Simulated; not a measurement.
# ZnW3: from a trial structure to a relaxed crystal

All numbers below come from an electronic-structure code, DFT PBE, scalar-relativistic, plane waves, PAW. Cutoff 420 eV, Γ-centred k mesh, Gaussian smearing, no spin polarisation in the final step.

ZnW3 was placed on the A15 structure type (Pm-3n, No. 223), with Zn in place of Si, W in place of Cr, at a guessed volume.

```
Zn W
1.0
     5.04952    0.00000    0.00000
     0.00000    5.04952    0.00000
     0.00000    0.00000    5.04952
Zn W
2 6
Direct
  0.00000 0.00000 0.00000
  0.50000 0.50000 0.50000
  0.00000 0.50000 0.25000
  0.00000 0.50000 0.75000
  0.25000 0.00000 0.50000
  0.75000 0.00000 0.50000
  0.50000 0.75000 0.00000
  0.50000 0.25000 0.00000
```

Cell and atoms relax at zero pressure; the relaxation can't lower the symmetry of the start. After a coarse first stage the cell is made exact in the group found at 0.06 Å.

The zero of energy is the elements' standard structures at the same level; no fitted shifts are applied.

(1) What does it relax into?

(2) What are its volume, energy, density and gap?

Results:

(1) It keeps Pm-3n (No. 223). The result has the A15 structure. Conventional cell: a = 4.985 Å. Zn is coordinated by 12 W at 2.79 Å; around W lie 2 W at 2.49 Å, 4 Zn at 2.79 Å and 8 W at 3.05 Å.

```xyz
8
Lattice="4.9853 0.0000 0.0000 0.0000 4.9853 0.0000 0.0000 0.0000 4.9853" Properties=species:S:1:pos:R:3 pbc="T T T"
Zn    0.0000    0.0000    0.0000
Zn    2.4927    2.4927    2.4927
W     0.0000    2.4927    1.2463
W     0.0000    2.4927    3.7390
W     1.2463    0.0000    2.4927
W     3.7390    0.0000    2.4927
W     2.4927    3.7390    0.0000
W     2.4927    1.2463    0.0000
```

(2) The volume per atom is 15.49 Å³. The density is 16.54 g/cm³. The energy over the elements is 0.20 eV/atom and the gap on the 8×8×8 mesh is 0 eV (a metal).

The final run used a 8×8×8 mesh on its 8-atom cell and 0.10 eV smearing. For metals, differences of a few meV/atom aren't resolved. Spin–orbit coupling is left out. A later test with randomly moved atoms came back to it. The steps took about 120 core-seconds in all.

Cost: 5 runs of about 15 core-minutes in all, on Arm Neoverse V1 (shared hosts).